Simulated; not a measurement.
# ZrSe₃ at a changed volume: Field gradients at the nuclei

The cell is an entry of the Crystallography Open Database (COD), relaxed with PBE at fixed cell and then changed (volume scaled by 1.02, ions relaxed).

Space group P2_1/m (No. 11); a = 5.4458, b = 3.7950, c = 9.5126 Å, β = 97.50°.

```
site  Wyckoff  site symmetry       x       y       z
  Zr       2e              m  0.7146  0.2500  0.3437
 Se3       2e              m  0.8889  0.7500  0.1698
 Se5       2e              m  0.4541  0.7500  0.1762
 Se7       2e              m  0.7630  0.7500  0.5546
```

One atom of each set is listed.

Level of theory: DFT, PBE, plane waves and PAW, scalar-relativistic, 420 eV cutoff, Γ-centred 8×12×5 k-points, Fermi–Dirac smearing 0.02 eV.

C_Q = eQV_zz/h, which is 24.18 MHz for Q = 1 b and V_zz = 10²¹ V/m²; η = (V_xx − V_yy)/V_zz.

91Zr: I = 5/2, Q = -176.0 mb. Nuclear quadrupole moments: year-2017 set (Pyykkö).

| site | atoms | first shell | V_zz (10²¹ V/m²) | η | C_Q (MHz) |
| --- | --- | --- | --- | --- | --- |
| Zr | 2 | 8 Se at 2.75–2.89 Å | -0.52 | 0.40 | 2.22 |
| Se3 | 2 | 1 Se at 2.38 Å, 2 Zr at 2.77 Å | 48.4 | 0.07 | – |
| Se5 | 2 | 1 Se at 2.38 Å, 2 Zr at 2.75 Å | 47.9 | 0.07 | – |
| Se7 | 2 | 4 Zr at 2.75–2.89 Å | 4.22 | 0.95 | – |

The structure holds Se–Se bonds (2.38 Å). At Se3 and Se5 V_zz points along its shortest bond, to Se (within 10°) in each case.

Se has no stable isotope with a ground-state quadrupole moment in the table, so no C_Q is given.

Without spin–orbit coupling (the program notes it for Zr) the gradients can shift by some per cent, and by up to a factor of two, as the program warns. With a gap of 0.3 eV on this mesh, the gradients can still move by some per cent as the k-mesh gets denser. Where η is near 1 the sign of V_zz means little.

The relaxation (4 steps) took 6.4 min of wall time (6.4 min of CPU time) and 1.7 GiB at its peak, on 1 thread of Arm Neoverse V2 (aarch64; 8 cores open to the job, memory cap 3.0 GiB, no GPU), a shared host with a load of 0.9 a core.
